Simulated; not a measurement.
## Ge started on an In site next to H started in the widest void in zincblende InP, 65 atoms, charge +1

All numbers come from an electronic-structure code (PAW, plane waves, no spin–orbit coupling) at the single k point (¼, ¼, ¼) without its symmetry partners. The atoms were relaxed with PBEsol in a fixed cell; other functionals are single points on those atoms unless said otherwise. The valence top and gap of the host come from its small cell on a dense mesh, with the band extrema sought between the mesh points, lined up by the mean potential, PBEsol gap 0.57 eV, r²SCAN gap 1.11 eV. The charge correction uses an assumed dielectric constant of 12.5.

Relaxed structure:

```xyz
65
Lattice="11.7560 0.0000 0.0000 0.0000 11.7560 0.0000 0.0000 0.0000 11.7560" Properties=species:S:1:pos:R:3 pbc="T T T"
In   11.7544   11.7545   11.7513
In    0.0126    0.0129    5.8797
In    0.0118    5.8825    0.0100
In   11.7391    5.8923    5.8903
In    5.8824    0.0114    0.0092
In    5.8884   11.7422    5.8870
In    5.8878    5.8879   11.7423
In    2.9275    2.9285   11.7328
In    2.9869    2.9896    5.8131
In    2.9346    8.8171    0.0092
In    2.9592    8.8039    5.9091
In    8.8168    2.9364    0.0077
In    8.7995    2.9606    5.9069
In    8.8245    8.8252   11.7533
In    8.8042    8.8076    5.8565
In    2.9271   11.7348    2.9237
In    2.9365    0.0140    8.8136
In    2.9868    5.8182    2.9855
In    2.9607    5.9124    8.8014
In    8.8178    0.0117    2.9322
In    8.8261    0.0006    8.8218
In    8.8006    5.9102    2.9599
In    8.8049    5.8600    8.8025
In   11.7314    2.9251    2.9216
In    0.0125    2.9380    8.8141
In    0.0119    8.8165    2.9339
In   11.7540    8.8258    8.8237
In    5.8207    2.9825    2.9808
In    5.9103    2.9605    8.8008
In    5.9101    8.8024    2.9575
In    5.8599    8.8061    8.8041
Ge    5.8789    5.8815    5.8792
P     1.4659    1.4661    1.4630
P     1.5072    1.5087    7.3246
P     1.5066    7.3285    1.5045
P     1.4604    7.3495    7.3472
P     7.3310    1.5049    1.5017
P     7.3475    1.4611    7.3462
P     7.3479    7.3483    1.4587
P     7.2579    7.2591    7.2557
P     4.4088    4.4067    1.4211
P     4.5048    4.5062    7.2651
P     4.4192   10.2630    1.4816
P     4.4104   10.2917    7.3523
P    10.2611    4.4206    1.4820
P    10.2896    4.4098    7.3515
P    10.2894   10.2878    1.4712
P    10.2757   10.2763    7.3401
P     4.4094    1.4206    4.4044
P     4.4193    1.4853   10.2615
P     4.5042    7.2664    4.5035
P     4.4111    7.3548   10.2907
P    10.2620    1.4849    4.4176
P    10.2895    1.4750   10.2850
P    10.2899    7.3550    4.4083
P    10.2749    7.3431   10.2735
P     1.4130    4.4101    4.4050
P     1.4851    4.4206   10.2612
P     1.4848   10.2639    4.4168
P     1.4741   10.2897   10.2847
P     7.2603    4.5045    4.5020
P     7.3534    4.4115   10.2889
P     7.3531   10.2926    4.4069
P     7.3441   10.2763   10.2727
H     4.1301    4.1982    4.2176
```

Chemical potentials μ are those of reference phases of the elements at zero temperature by the same functional (the usual solids, diamond for C, grey Sn, and the molecules H2, N2, O2, F2, Cl2, Br2 and S8).

```tsv
functional	E(defect) − E(host) − Σ nμ + q·E_VBM (eV)	monopole (eV)	alignment (eV)	formation energy at E_F = VBM (eV)	moment (μB)	wall time, shared host
PBEsol	2.02	0.14	-0.03	2.13	1.0	9 s on NVIDIA GB200 (relaxation)
```

Q: Estimate the formation energy and moment that r²SCAN gives on these atoms.

A: 2.49 eV at E_F = VBM (2.37 eV before the monopole term 0.14 eV and the alignment -0.02 eV), moment 1.0 μB.

Q: How does the monopole term follow by hand for this cubic cell?

A: q²·α·e²/(4πε₀)/(2εL) with the Madelung constant α = 2.837 and e²/4πε₀ = 14.40 eV·Å: 1 × 2.837 × 14.40 / (2 × 12.5 × 11.756) = 0.14 eV.

r²SCAN one-electron levels near the gap (the ten most localised at most), from the host's valence top, not corrected for the charge's images:

```tsv
level (eV)	spin	filling	atoms sharing it	element of the atom with most weight
-0.23	up	1.00	46.2	spread
-0.23	up	1.00	46.3	spread
-0.22	down	1.00	46.1	spread
-0.22	down	1.00	46.1	spread
0.59	down	0.00	6.0	H
```

All elements are taken at their own reference at once; growth conditions shift these energies, within the limits that competing phases set.

One k point and a cell of this size can leave errors of several tenths of an eV in such numbers.
